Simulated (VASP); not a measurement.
# CeO (Pm-3m) in VASP: notebook

Runs on CeO. Level: PBEsol+U. Tasks: single point.

All numbers are computed with VASP 6.6.1; they aren't measurements. Logs are shortened: lines on timing, memory, paths and dates and some standing lists are left out, and cuts for length are marked.

### 1 The structure

It takes space group Pm-3m (No. 221, cubic). Conventional cell: a = 2.888 Å, b = 2.888 Å, c = 2.888 Å, α = 90.00°, β = 90.00°, γ = 90.00°. Around Ce (site symmetry m-3m) lie 8 O at 2.50 Å. O (site symmetry m-3m) has 8 Ce at 2.50 Å as nearest neighbours.

The cell comes from a database or a generator and needn't be the stable form of this composition.

### 2 Single point, PBEsol+U, collinear spin, ferromagnetic start

The input, INCAR:

```
SYSTEM = CeO
PREC = Accurate
ENCUT = 520
EDIFF = 1E-6
ISMEAR = 0
SIGMA = 0.05
LREAL = .False.
LASPH = .True.
NELM = 100
ALGO = Fast
ISIF = 2
LWAVE = .False.
LCHARG = .False.
ISPIN = 2
MAGMOM = 1 0
LORBIT = 11
NUPDOWN = 4
LMAXMIX = 6
LDAU = .True.
LDAUTYPE = 2
LDAUL = 3 -1
LDAUU = 2 0
LDAUJ = 0 0
LDAUPRINT = 1
GGA = PS
NBANDS = 20
```

The input, KPOINTS:

```
Automatic mesh
0
Gamma
  7 7 7
  0 0 0
```

The input, POSCAR:

```
CeO
1.0
    2.8880971600      0.0000000000      0.0000000000
    0.0000000000      2.8880971600      0.0000000000
    0.0000000000      0.0000000000      2.8880971600
Ce O
1 1
Direct
    0.0000000000      0.0000000000      0.0000000000
    0.5000000000      0.5000000000      0.5000000000
```

Potentials or basis: VASP PAW PBE potentials, release 64 (Ce, O).

Run with:

```console
$ cat potpaw_PBE.64/Ce/POTCAR potpaw_PBE.64/O/POTCAR > POTCAR
$ mpirun -np 1 vasp_std > vasp.out
```

OUTCAR:

```text
SYSTEM = CeO
   PREC = Accurate
   ENCUT = 520
   EDIFF = 1E-6
   ISMEAR = 0
   LREAL = .False.
   LASPH = .True.
   NELM = 100
   ISIF = 2
   ISPIN = 2
   LORBIT = 11
   NUPDOWN = 4
   GGA = PS

 ion  position               nearest neighbor table
   1  0.000  0.000  0.000-   2 2.50   2 2.50   2 2.50   2 2.50   2 2.50   2 2.50   2 2.50   2 2.50

   2  0.500  0.500  0.500-   1 2.50   1 2.50   1 2.50   1 2.50   1 2.50   1 2.50   1 2.50   1 2.50

  LATTYP: Found a simple cubic cell.
 ALAT       =     2.8880971600

  Lattice vectors:

 A1 = (   2.8880971600,   0.0000000000,   0.0000000000)
 A2 = (   0.0000000000,   2.8880971600,   0.0000000000)
 A3 = (   0.0000000000,   0.0000000000,   2.8880971600)

Analysis of symmetry for initial positions (statically):
=====================================================================
 Subroutine PRICEL returns:
 Original cell was already a primitive cell.

 Routine SETGRP: Setting up the symmetry group for a
 simple cubic supercell.

 Subroutine GETGRP returns: Found 48 space group operations
 (whereof 48 operations were pure point group operations)
 out of a pool of 48 trial point group operations.

The static configuration has the point symmetry O_h .

Analysis of symmetry for dynamics (positions and initial velocities):
=====================================================================
 Subroutine PRICEL returns:
 Original cell was already a primitive cell.

 Routine SETGRP: Setting up the symmetry group for a
 simple cubic supercell.

 Subroutine GETGRP returns: Found 48 space group operations
 (whereof 48 operations were pure point group operations)
 out of a pool of 48 trial point group operations.

The dynamic configuration has the point symmetry O_h .

Analysis of structural, dynamic, and magnetic symmetry:
=====================================================================
 Subroutine PRICEL returns:
 Original cell was already a primitive cell.

 Routine SETGRP: Setting up the symmetry group for a
 simple cubic supercell.

 Subroutine GETGRP returns: Found 48 space group operations
 (whereof 48 operations were pure point group operations)
 out of a pool of 48 trial point group operations.

The overall configuration has the point symmetry O_h .

 Subroutine INISYM returns: Found 48 space group operations
 (whereof 48 operations are pure point group operations),
 and found     1 'primitive' translations

----------------------------------------------------------------------------------------

                                     Primitive cell

  volume of cell :      24.0899

  direct lattice vectors                    reciprocal lattice vectors
     2.888097160  0.000000000  0.000000000     0.346248739  0.000000000  0.000000000
     0.000000000  2.888097160  0.000000000     0.000000000  0.346248739  0.000000000
[... 126 lines left out ...]
 onsite density matrix

spin component  1

  0.2746  0.0000  0.0840 -0.0000  0.0000  0.0000  0.0000
  0.0000  0.0356 -0.0000  0.0000 -0.0000  0.0000  0.0000
  0.0840 -0.0000  0.2312  0.0000  0.0000  0.0000 -0.0000
 -0.0000  0.0000  0.0000  0.3397  0.0000  0.0000  0.0000
  0.0000 -0.0000  0.0000  0.0000  0.2312  0.0000 -0.0840
  0.0000  0.0000  0.0000  0.0000  0.0000  0.1661 -0.0000
  0.0000  0.0000 -0.0000  0.0000 -0.0840 -0.0000  0.2746

spin component  2

  0.0069 -0.0000  0.0010  0.0000  0.0000 -0.0000  0.0000
 -0.0000  0.0169  0.0000  0.0000 -0.0000 -0.0000 -0.0000
  0.0010  0.0000  0.0063 -0.0000 -0.0000  0.0000  0.0000
  0.0000  0.0000 -0.0000  0.0076 -0.0000 -0.0000 -0.0000
  0.0000 -0.0000 -0.0000 -0.0000  0.0063  0.0000 -0.0010
 -0.0000 -0.0000  0.0000 -0.0000  0.0000  0.0056  0.0000
  0.0000 -0.0000  0.0000 -0.0000 -0.0010  0.0000  0.0069

 occupancies and eigenvectors

  o =  0.0056  v =  0.0000  0.0000  0.0000  0.0000  0.0000  0.0000  0.0000 -0.0026 -0.0000  0.0034 -0.0000  0.0049 -1.0000  0.0038      0.0000  0.0000  0.0000  0.0000  0.0000  0.0000  0.0000  0.0000  0.0000  0.0000  0.0000  0.0000  0.0000  0.0000
  o =  0.0056  v =  0.0000  0.0000  0.0000  0.0000  0.0000  0.0000  0.0000  0.0031  0.0000 -0.0040  0.0000  0.7905  0.0062  0.6124      0.0000  0.0000  0.0000  0.0000  0.0000  0.0000  0.0000  0.0000  0.0000  0.0000  0.0000  0.0000  0.0000  0.0000
  o =  0.0056  v =  0.0000  0.0000  0.0000  0.0000  0.0000  0.0000  0.0000  0.6124  0.0000 -0.7906 -0.0000 -0.0040 -0.0043 -0.0031      0.0000  0.0000  0.0000  0.0000  0.0000  0.0000  0.0000  0.0000  0.0000  0.0000  0.0000  0.0000  0.0000  0.0000
  o =  0.0076  v =  0.0000  0.0000  0.0000  0.0000  0.0000  0.0000  0.0000 -0.7905 -0.0000 -0.6123  0.0064 -0.0061 -0.0000  0.0079      0.0000  0.0000  0.0000  0.0000  0.0000  0.0000  0.0000  0.0000  0.0000  0.0000  0.0000  0.0000  0.0000  0.0000
  o =  0.0076  v =  0.0000  0.0000  0.0000  0.0000  0.0000  0.0000  0.0000 -0.0079  0.0000 -0.0062 -0.0112  0.6123  0.0000 -0.7905      0.0000  0.0000  0.0000  0.0000  0.0000  0.0000  0.0000  0.0000  0.0000  0.0000  0.0000  0.0000  0.0000  0.0000
  o =  0.0076  v =  0.0000  0.0000  0.0000  0.0000  0.0000  0.0000  0.0000  0.0050 -0.0000  0.0039  0.9999  0.0069 -0.0000 -0.0089      0.0000  0.0000  0.0000  0.0000  0.0000  0.0000  0.0000  0.0000  0.0000  0.0000  0.0000  0.0000  0.0000  0.0000
  o =  0.0169  v =  0.0000  0.0000  0.0000  0.0000  0.0000  0.0000  0.0000  0.0000 -1.0000 -0.0000 -0.0000  0.0000  0.0000  0.0000      0.0000  0.0000  0.0000  0.0000  0.0000  0.0000  0.0000  0.0000  0.0000  0.0000  0.0000  0.0000  0.0000  0.0000
  o =  0.0356  v = -0.0000 -1.0000  0.0000  0.0000 -0.0000  0.0000 -0.0000  0.0000  0.0000  0.0000  0.0000  0.0000  0.0000  0.0000      0.0000  0.0000  0.0000  0.0000  0.0000  0.0000  0.0000  0.0000  0.0000  0.0000  0.0000  0.0000  0.0000  0.0000
  o =  0.1661  v =  0.0017  0.0000 -0.0022 -0.0000  0.0008  1.0000  0.0006  0.0000  0.0000  0.0000  0.0000  0.0000  0.0000  0.0000      0.0000  0.0000  0.0000  0.0000  0.0000  0.0000  0.0000  0.0000  0.0000  0.0000  0.0000  0.0000  0.0000  0.0000
  o =  0.1661  v = -0.0291 -0.0000  0.0375 -0.0000  0.7897 -0.0009  0.6117  0.0000  0.0000  0.0000  0.0000  0.0000  0.0000  0.0000      0.0000  0.0000  0.0000  0.0000  0.0000  0.0000  0.0000  0.0000  0.0000  0.0000  0.0000  0.0000  0.0000  0.0000
  o =  0.1661  v = -0.6117  0.0000  0.7897 -0.0000 -0.0375  0.0029 -0.0291  0.0000  0.0000  0.0000  0.0000  0.0000  0.0000  0.0000      0.0000  0.0000  0.0000  0.0000  0.0000  0.0000  0.0000  0.0000  0.0000  0.0000  0.0000  0.0000  0.0000  0.0000
  o =  0.3397  v =  0.0019  0.0000  0.0014 -1.0000  0.0014 -0.0000 -0.0018  0.0000  0.0000  0.0000  0.0000  0.0000  0.0000  0.0000      0.0000  0.0000  0.0000  0.0000  0.0000  0.0000  0.0000  0.0000  0.0000  0.0000  0.0000  0.0000  0.0000  0.0000
  o =  0.3397  v = -0.0051 -0.0000 -0.0039  0.0023  0.6124  0.0000 -0.7906  0.0000  0.0000  0.0000  0.0000  0.0000  0.0000  0.0000      0.0000  0.0000  0.0000  0.0000  0.0000  0.0000  0.0000  0.0000  0.0000  0.0000  0.0000  0.0000  0.0000  0.0000
  o =  0.3397  v = -0.7906 -0.0000 -0.6124 -0.0024 -0.0039 -0.0000  0.0051  0.0000  0.0000  0.0000  0.0000  0.0000  0.0000  0.0000      0.0000  0.0000  0.0000  0.0000  0.0000  0.0000  0.0000  0.0000  0.0000  0.0000  0.0000  0.0000  0.0000  0.0000

 number of electron      17.9999998 magnetization       3.9999999

 Free energy of the ion-electron system (eV)
  ---------------------------------------------------
  ext. energy  EPLUGINS =         0.00000000
  ---------------------------------------------------
  free energy    TOTEN  =        -7.65080562 eV

  energy without entropy =       -7.64514665  energy(sigma->0) =       -7.64797613

 E-fermi :   7.4529     XC(G=0): -13.3633

 val. band max:       15.6511685075   @ k =   0.4286   0.4286   0.0000
 cond. band min:       7.4609742477   @ k =   0.4286   0.4286   0.1429
 fundamental gap:     -8.1901942598
 Fermi energy:        15.6594056482

 spin component 1

 k-point     1 :       0.0000    0.0000    0.0000
  band No.  band energies     occupation
      1     -22.0271      1.00000
      2      -9.1979      1.00000
      3      -2.6516      1.00000
      4      -2.6516      1.00000
      5      -2.6516      1.00000
      6       6.8586      1.00000
[... 436 lines left out ...]
      6       2.8690      1.00000
[... 12 lines left out ...]
     19      25.5852      0.00000
     20      25.5856      0.00000
 Fermi energy:         7.4529490730

 spin component 2

 k-point     1 :       0.0000    0.0000    0.0000
  band No.  band energies     occupation
      1     -20.7364      1.00000
      2      -7.5668      1.00000
      3      -1.4242      1.00000
      4      -1.4242      1.00000
      5      -1.4242      1.00000
      6       8.5466      0.00000
[... 449 lines left out ...]
     19      27.1674      0.00000
     20      27.1674      0.00000

------------------------ aborting loop because EDIFF is reached ----------------------------------------

  FORCE on cell =-STRESS in cart. coord.  units (eV):
  Direction    XX          YY          ZZ          XY          YZ          ZX
  --------------------------------------------------------------------------------------
  -------------------------------------------------------------------------------------
  Total       10.9276623     10.9276623     10.9276623      0.0000000      0.0000000     -0.0000000
  in kB      726.7791322    726.7791322    726.7791322      0.0000000      0.0000000     -0.0000000
  external PRESSURE =     726.7791322 kB  Pullay stress =       0.0000000 kB

 VOLUME and BASIS-vectors are now :
 -----------------------------------------------------------------------------
  energy-cutoff  :      520.00
  volume of cell :       24.09
      direct lattice vectors                 reciprocal lattice vectors
     2.888097160  0.000000000  0.000000000     0.346248739  0.000000000  0.000000000
     0.000000000  2.888097160  0.000000000     0.000000000  0.346248739  0.000000000
     0.000000000  0.000000000  2.888097160     0.000000000  0.000000000  0.346248739

 POSITION                                       TOTAL-FORCE (eV/Angst)
 -----------------------------------------------------------------------------------
      0.00000      0.00000      0.00000         0.000000      0.000000      0.000000
      1.44405      1.44405      1.44405         0.000000      0.000000      0.000000
 -----------------------------------------------------------------------------------
    total drift:                                0.000000      0.000000     -0.000000

  FREE ENERGIE OF THE ION-ELECTRON SYSTEM (eV)
  ---------------------------------------------------
  free  energy   TOTEN  =        -7.6508056154 eV

  energy  without entropy=       -7.6451466533  energy(sigma->0) =       -7.64797613

 total charge

# of ion       s       p       d       f       tot
--------------------------------------------------
    1        2.064   5.563   1.440   1.592  10.659
    2        1.624   3.236   0.000   0.000   4.860
--------------------------------------------------
tot          3.688   8.799   1.440   1.592  15.519

 magnetization (x)

# of ion       s       p       d       f       tot
--------------------------------------------------
    1        0.037   0.109   1.008   1.484   2.638
    2        0.043   0.790   0.000   0.000   0.833
--------------------------------------------------
tot          0.081   0.898   1.008   1.484   3.471
```

Run time: 35 s. Hardware: 1 thread of Intel Xeon Platinum 8488C (Sapphire Rapids), shared host; peak memory 0.17 GiB.

Results:

```yaml
Free_energy: -7.6508 eV
Pressure: 72.7 GPa
Net_moment: 4.00 μB per cell
Site_moments: Ce +2.64; O +0.83 μB
Valence_electrons_inside_the_program's_atomic_spheres: Ce 10.66; O 4.86
```

Eigenvalues of the final occupation matrices:
| site | spin | trace | eigenvalues |
| --- | --- | --- | --- |
| site 1 f | 1 | 1.55 | 0.04 0.17 0.17 0.17 0.34 0.34 0.34 |
| site 1 f | 2 | 0.06 | 0.01 0.01 0.01 0.01 0.01 0.01 0.02 |

Caveat: the magnetic or orbital state may not be the lowest; the moment is held away from its start; the pressure on the cell as given is tens of GPa; the PAW data sets were made with another functional, which shifts forces and pressure a little; spin-orbit coupling is left out, which moves the levels of the heavy elements; the total moment is fixed, so each spin has its own Fermi level. The state reached can hang on the start; a lower one may exist.

### 3 Single point, PBEsol+U, collinear spin, ferromagnetic start

The input, INCAR:

```
SYSTEM = CeO
ALGO     = Fast           ! electronic algorithm
EDIFF    = 1E-7           ! SCF threshold, eV
ENCUT    = 520            ! plane-wave cutoff, eV
GGA      = PS             ! functional
ISIF     = 2              ! what is computed and relaxed
ISMEAR   = 0              ! smearing method
ISPIN    = 2              ! spin polarisation
LASPH    = .TRUE.         ! aspherical terms in the spheres
LCHARG   = .FALSE.        ! write CHGCAR
LDAU     = .TRUE.         ! DFT+U
LDAUJ    = 0 0          
LDAUL    = 3 -1           ! shell
LDAUPRINT= 1            
LDAUTYPE = 2            
LDAUU    = 5 0            ! U, eV
LMAXMIX  = 6              ! l up to which the mixer works
LORBIT   = 11             ! projections on sites
LREAL    = .FALSE.        ! projectors in reciprocal space
LWAVE    = .FALSE.        ! write WAVECAR
MAGMOM   = 1 0            ! initial moments
NELM     = 100            ! most SCF steps
PREC     = Accurate       ! precision mode
SIGMA    = 0.05           ! smearing width, eV
```

The input, KPOINTS:

```
k-points
0
G
  7 7 7
  0 0 0
```

POSCAR is that of step 2.

Potentials or basis: VASP PAW PBE potentials, release 64 (Ce, O).

Run with:

```console
$ cat potpaw_PBE.64/Ce/POTCAR potpaw_PBE.64/O/POTCAR > POTCAR
$ mpirun -np 1 vasp_std > vasp.out
```

Wall time 65 s (1 thread of Intel Xeon Platinum 8488C (Sapphire Rapids), shared host); peak memory 0.16 GiB.

Results (log left out):

* Free energy: -13.6931 eV
* Pressure: 45.2 GPa
* Band gap on the k mesh: none (metal or under the smearing width)
* Net moment: 0.94 μB per cell
* Site moments: Ce +0.91; O -0.02 μB
* Valence electrons inside the program's atomic spheres: Ce 10.26; O 5.02

Levels at points of the mesh, in eV from the Fermi level:
Spin up:
| k point | band 6 | band 7 | band 8 | band 9 | band 10 | band 11 | band 12 | band 13 | band 14 |
| --- | --- | --- | --- | --- | --- | --- | --- | --- | --- |
| (0.00, 0.00, 0.00) | -4.64 | -4.64 | -4.64 | -3.75 | -3.75 | 1.44 | 1.44 | 1.44 | 1.90 |
Spin down:
```
           k point  band 7  band 8  band 9  band 10  band 11  band 12
(0.00, 0.00, 0.00)   -4.55   -4.55   -3.35    -3.35     1.82     1.82
```

Eigenvalues of the final occupation matrices:
```tsv
site	spin	trace	eigenvalues
site 1 f	1	0.90	0.01 0.01 0.01 0.04 0.28 0.28 0.28
site 1 f	2	0.15	0.01 0.01 0.01 0.03 0.03 0.03 0.03
```

Caveat: the magnetic or orbital state may not be the lowest; the pressure on the cell as given is tens of GPa; the PAW data sets were made with another functional, which shifts forces and pressure a little; spin-orbit coupling is left out, which moves the levels of the heavy elements.
